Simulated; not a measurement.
# TaAlMo₃: start and end of a relaxation

A trial structure of TaAlMo₃ was built thus: random cell by space group and Wyckoff sites (P6/mmm, No. 191). Lengths were set from tabulated atomic sizes, so they are only a guess.

start.cif

```cif
data_structure
_symmetry_space_group_name_H-M 'P6/mmm'
_symmetry_Int_Tables_number 191
_cell_length_a 4.5484
_cell_length_b 4.5484
_cell_length_c 5.3497
_cell_angle_alpha 90.000
_cell_angle_beta 90.000
_cell_angle_gamma 120.000
_cell_volume 95.85
loop_
_atom_site_label
_atom_site_type_symbol
_atom_site_symmetry_multiplicity
_atom_site_Wyckoff_symbol
_atom_site_fract_x
_atom_site_fract_y
_atom_site_fract_z
_atom_site_occupancy
Ta1 Ta 1 b 0.00000 0.00000 0.50000 1
Al1 Al 1 a 0.00000 0.00000 0.00000 1
Mo1 Mo 3 g 0.50000 0.00000 0.50000 1
```

Computed with an electronic-structure code, DFT PBE, scalar-relativistic, plane waves, PAW. Cutoff 420 eV, Gaussian smearing, Γ-centred meshes. Cell and atoms relax first on a coarse mesh and then on a finer one. In between, the cell is made exact in the group found at 0.06 Å. In metals the finer mesh still leaves noise of several meV/atom or more. The steps can't lower the symmetry of their start. No spin polarisation in the relaxation; trial moments died out in a coarse test.

end.cif

```cif
data_structure
_symmetry_space_group_name_H-M 'P6/mmm'
_symmetry_Int_Tables_number 191
_cell_length_a 5.2769
_cell_length_b 5.2769
_cell_length_c 5.2610
_cell_angle_alpha 90.000
_cell_angle_beta 90.000
_cell_angle_gamma 120.000
_cell_volume 126.87
loop_
_atom_site_label
_atom_site_type_symbol
_atom_site_symmetry_multiplicity
_atom_site_Wyckoff_symbol
_atom_site_fract_x
_atom_site_fract_y
_atom_site_fract_z
_atom_site_occupancy
Ta1 Ta 1 b 0.00000 0.00000 0.50000 1
Al1 Al 1 a 0.00000 0.00000 0.00000 1
Mo1 Mo 3 g 0.50000 0.00000 0.50000 1
```

The symmetry stays P6/mmm (No. 191). The volume per atom grows by 32.4 %, from 19.2 to 25.4 Å³. The shortest distance goes from 2.27 Å (Ta–Mo and Mo–Mo) to 2.63 Å (Ta–Al). The ratio c/a of the conventional cell changes by a factor of 0.85. The energy falls by about 1.8 eV/atom (the start's value is from the coarse mesh).

```
Volume per atom                            : 25.37 Å³
Density                                    : 6.49 g/cm³
Energy over the elements                   : +1.59 eV/atom
Gap on the 12×12×8 mesh of the 5-atom cell : 0 eV (a metal)
```

Energies over the elements count from the elements' standard structures at the same level, with no fitted energy shifts. It can't be a ground state, since the elements alone are lower.

The last run used Gaussian smearing of 0.10 eV. These runs have no spin–orbit coupling, which can matter for Ta. A structure relaxed within its symmetry needn't be a true minimum. In all, the 3 runs took 67 s on 1 thread of Intel(R) Xeon(R) 6975P-C (Granite Rapids) (shared host). Another cell of TaAlMo3 relaxed alike, in R3m, lies 1.69 eV/atom lower, so this cell isn't the stable form at this level.
